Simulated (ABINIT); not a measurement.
# Al2BP (P3m1) in ABINIT: settings compared, part 2 of 3

ABINIT 10.8.3 (patched build).

## (3) Single point, PBEsol

run.abi reads:

```
# Pseudopotentials
pp_dirpath "./"
pseudos "Al.upf, B.upf, P.upf"

# Structure
acell 3.43099 3.430997263 6.67475 Angstrom
rprim
     1.0000000000     0.0000000000     0.0000000000
    -0.5000003989     0.8660251735     0.0000000000
     0.0000000000     0.0000000000     1.0000000000
ntypat 3
znucl 13 5 15
natom 4
typat 1 1 2 3
xred
     0.3333300000     0.6666700000     0.9299400000
     0.6666700000     0.3333300000     0.4734900000
     0.3333300000     0.6666700000     0.6186100000
     0.6666700000     0.3333300000     0.1188900000

# Plane-wave basis
ecut 34.0

# k points
kptopt 1
ngkpt 7 7 3
nshiftk 1
shiftk 0.0 0.0 0.0

# Exchange and correlation
ixc -116133

# Bands and occupations
nband 11
occopt 3
tsmear 0.00183747

# SCF cycle
nstep 100
tolvrs 1.0e-10

# Output
iomode 3
prtwf 0
prtden 0
prteig 0
prtebands 0
```

Potentials or basis: PseudoDojo NC SR PBEsol v0.4.1 standard.

Run with:

```sh
> abinit run.abi > log 2>&1
```

run.abo:

```text
.Version 10.8.3 of ABINIT
 Symmetries : space group Cm (#  8); Bravais mC (1-face-center monocl.)
================================================================================
 Values of the parameters that define the memory need of the present run
     intxc =       0    ionmov =       0      iscf =       7    lmnmax =       6
     lnmax =       6     mgfft =      72  mpssoang =       3    mqgrid =    3311
     natom =       4  nloc_mem =       1    nspden =       1   nspinor =       1
    nsppol =       1      nsym =       2    n1xccc =    2501    ntypat =       3
    occopt =       3   xclevel =       2
       mpw =        4389          nfft =       93312          nkpt =          44
================================================================================
================================================================================

--------------------------------------------------------------------------------
------------- Echo of variables that govern the present computation ------------
--------------------------------------------------------------------------------
 -outvars: echo values of preprocessed input variables --------
            acell      6.4836383033E+00  6.4836383033E+00  1.2613449459E+01 Bohr
              amu      2.69815390E+01  1.08110000E+01  3.09737620E+01
             ecut      3.40000000E+01 Hartree
              ixc     -116133
         kptrlatt        7    0    0      0    7    0      0    0    3
          kptrlen      3.78403484E+01
            natom           4
            nband          11
            ngfft          36      36      72
             nkpt          44
            nstep         100
             nsym           2
           ntypat           3
           occopt           3
           prtden           0
        prtebands           0
           prteig           0
            prtwf           0
            rprim      1.0000000000E+00 -6.1109467232E-07  0.0000000000E+00
                      -4.9999986967E-01  8.6602547903E-01  0.0000000000E+00
                       0.0000000000E+00  0.0000000000E+00  1.0000000000E+00
          spgroup           8
           tolvrs      1.00000000E-10
           tsmear      1.83747000E-03 Hartree
            typat      1  1  2  3
           xangst     -1.6856851162E-05  1.9808944744E+00  6.2071170150E+00
                       1.7155141198E+00  9.9043133223E-01  3.1604273775E+00
                      -1.6856851162E-05  1.9808944744E+00  4.1290670975E+00
                       1.7155141198E+00  9.9043133223E-01  7.9356102750E-01
            xcart     -3.1854832042E-05  3.7433480410E+00  1.1729751190E+01
                       3.2418518515E+00  1.8716439644E+00  5.9723421843E+00
                      -3.1854832042E-05  3.7433480410E+00  7.8028059698E+00
                       3.2418518515E+00  1.8716439644E+00  1.4996130062E+00
             xred      3.3333000000E-01  6.6667000000E-01  9.2994000000E-01
                       6.6667000000E-01  3.3333000000E-01  4.7349000000E-01
                       3.3333000000E-01  6.6667000000E-01  6.1861000000E-01
                       6.6667000000E-01  3.3333000000E-01  1.1889000000E-01
            znucl       13.00000    5.00000   15.00000

================================================================================

 chkinp: Checking input parameters for consistency.

================================================================================
== DATASET  1 ==================================================================

--- !DatasetInfo
iteration_state: {dtset: 1, }
dimensions: {natom: 4, nkpt: 44, mband: 11, nsppol: 1, nspinor: 1, nspden: 1, mpw: 4389, }
cutoff_energies: {ecut:  34.0, pawecutdg:  -1.0, }
electrons: {nelect:   1.40000000E+01, charge:   0.00000000E+00, occopt:   3.00000000E+00, tsmear:   1.83747000E-03, }
meta: {optdriver: 0, ionmov: 0, optcell: 0, iscf: 7, paral_kgb: 0, }
...

[... 85 lines left out ...]

 Integrated electronic density in atomic spheres:
 ------------------------------------------------
 Atom  Sphere_radius  Integrated_density
    1        2.00000          0.96509576
    2        2.00000          0.88811587
    3        2.00000          2.27365956
    4        2.00000          2.83649666
================================================================================

 ----iterations are completed or convergence reached----

 Mean square residual over all n,k,spin=   27.259E-08; max=  46.117E-06
 reduced coordinates (array xred) for    4 atoms
       0.333330000000      0.666670000000      0.929940000000
       0.666670000000      0.333330000000      0.473490000000
       0.333330000000      0.666670000000      0.618610000000
       0.666670000000      0.333330000000      0.118890000000
 rms dE/dt=  6.1626E-03; max dE/dt=  1.7657E-02; dE/dt below (all hartree)
    1      -0.000027232650      0.000027232650     -0.001012825043
    2       0.000018457066     -0.000018457066     -0.006840836704
    3      -0.000019530687      0.000019530687      0.017657294807
    4       0.000028304942     -0.000028304942     -0.009803983579

 cartesian coordinates (angstrom) at end:
    1     -0.00001685685116     1.98089447441647     6.20711701500000
    2      1.71551411979044     0.99043133222727     3.16042737750000
    3     -0.00001685685116     1.98089447441647     4.12906709750000
    4      1.71551411979044     0.99043133222727     0.79356102750000

 cartesian forces (hartree/bohr) at end:
    1      0.00000420015843    -0.00000242496473     0.00008029028193
    2     -0.00000284676463     0.00000164358177     0.00054233769255
    3      0.00000301225134    -0.00000173912565    -0.00139988529660
    4     -0.00000436564513     0.00000252050861     0.00077725732212
 frms,max,avg= 4.8857414E-04 1.3998853E-03   5.127E-11 -2.960E-11  6.947E-09 h/b

 cartesian forces (eV/Angstrom) at end:
    1      0.00021598083026    -0.00012469670015     0.00412869229764
    2     -0.00014638652319     0.00008451637289     0.02788812544036
    3      0.00015489619160    -0.00008942943656    -0.07198499622969
    4     -0.00022449049867     0.00012960976382     0.03996817849168
 frms,max,avg= 2.5123493E-02 7.1984996E-02   2.636E-09 -1.522E-09  3.572E-07 e/A
 length scales=  6.483638303331  6.483638303331 12.613449458903 bohr
              =  3.430993631533  3.430993631533  6.674750000000 angstroms
 Fermi (or HOMO) energy (hartree) =   0.16568   Average Vxc (hartree)=  -0.35179
 Eigenvalues (hartree) for nkpt=  44  k points:
 kpt#   1, nband= 11, wtk=  0.00680, kpt=  0.0000  0.0000  0.0000 (reduced coord)
  -0.26596   -0.14112   -0.06040    0.15429    0.20527    0.20527    0.25445    0.25446
   0.27436    0.37635    0.40672
      occupation numbers for kpt#   1
   2.00000    2.00000    2.00000    1.99595    0.00000    0.00000    0.00000    0.00000
   0.00000    0.00000    0.00000
 prteigrs : prtvol=0 or 1, do not print more k-points.

--- !EnergyTerms
iteration_state     : {dtset: 1, }
comment             : Components of total free energy in Hartree
kinetic             :  6.02561331348439E+00
hartree             :  1.24811809892681E+00
xc                  : -5.33137033314672E+00
Ewald energy        : -1.41540587730673E+01
psp_core            :  3.62315186002578E-01
local_psp           : -4.64248066041235E+00
non_local_psp       :  2.04018439188110E+00
internal            : -1.44516787763315E+01
'-kT*entropy'       : -8.00506808054444E-04
total_energy        : -1.44524792831395E+01
total_energy_eV     : -3.93271995985548E+02
band_energy         :  1.90694993457456E-01
...

 Cartesian components of stress tensor (hartree/bohr^3)
  sigma(1 1)= -1.67935194E-05  sigma(3 2)= -5.80714240E-09
  sigma(2 2)= -1.68431961E-05  sigma(3 1)=  1.00582568E-08
  sigma(3 3)= -2.35972870E-05  sigma(2 1)= -4.30213596E-08

-Cartesian components of stress tensor (GPa)         [Pressure=  5.6129E-01 GPa]
- sigma(1 1)= -4.94082399E-01  sigma(3 2)= -1.70852028E-04
- sigma(2 2)= -4.95543938E-01  sigma(3 1)=  2.95924133E-04
- sigma(3 3)= -6.94256153E-01  sigma(2 1)= -1.26573210E-03

== END DATASET(S) ==============================================================
================================================================================

 -outvars: echo values of variables after computation  --------
            acell      6.4836383033E+00  6.4836383033E+00  1.2613449459E+01 Bohr
           etotal     -1.4452479283E+01
            fcart      4.2001584282E-06 -2.4249647317E-06  8.0290281925E-05
                      -2.8467646338E-06  1.6435817730E-06  5.4233769255E-04
                       3.0122513368E-06 -1.7391256496E-06 -1.3998852966E-03
                      -4.3656451313E-06  2.5205086083E-06  7.7725732212E-04
            rprim      1.0000000000E+00 -6.1109467232E-07  0.0000000000E+00
                      -4.9999986967E-01  8.6602547903E-01  0.0000000000E+00
                       0.0000000000E+00  0.0000000000E+00  1.0000000000E+00
           strten     -1.6793519392E-05 -1.6843196091E-05 -2.3597287018E-05
                      -5.8071423982E-09  1.0058256835E-08 -4.3021359591E-08
           xangst     -1.6856851162E-05  1.9808944744E+00  6.2071170150E+00
                       1.7155141198E+00  9.9043133223E-01  3.1604273775E+00
                      -1.6856851162E-05  1.9808944744E+00  4.1290670975E+00
                       1.7155141198E+00  9.9043133223E-01  7.9356102750E-01
             xred      3.3333000000E-01  6.6667000000E-01  9.2994000000E-01
                       6.6667000000E-01  3.3333000000E-01  4.7349000000E-01
                       3.3333000000E-01  6.6667000000E-01  6.1861000000E-01
                       6.6667000000E-01  3.3333000000E-01  1.1889000000E-01
 Calculation completed.
```

Wall time 71 s (1 thread of Intel Xeon Platinum 8488C (Sapphire Rapids), shared host); peak memory 0.11 GiB.

Results:

* Free energy: -393.2720 eV
* Pressure: 0.6 GPa
* Largest force: 0.072 eV/Å
* Band gap on the k mesh: none (metal or under the smearing width)
* Valence electrons inside the program's atomic spheres: Al 0.97, 0.89; B 2.27; P 2.84

Forces in eV/Å, atoms in the order of the input:
```
Al   0.000  0.000  0.004
Al   0.000  0.000  0.028
B    0.000  0.000 -0.072
P    0.000  0.000  0.040
```

Levels at points of the mesh, in eV from the Fermi level:
```
           k point  band 4  band 5  band 6  band 7  band 8  band 9  band 10  band 11
(0.00, 0.00, 0.00)   -0.31    1.08    1.08    2.42    2.42    2.96     5.73     6.56
```

[end of part 2 of 3]
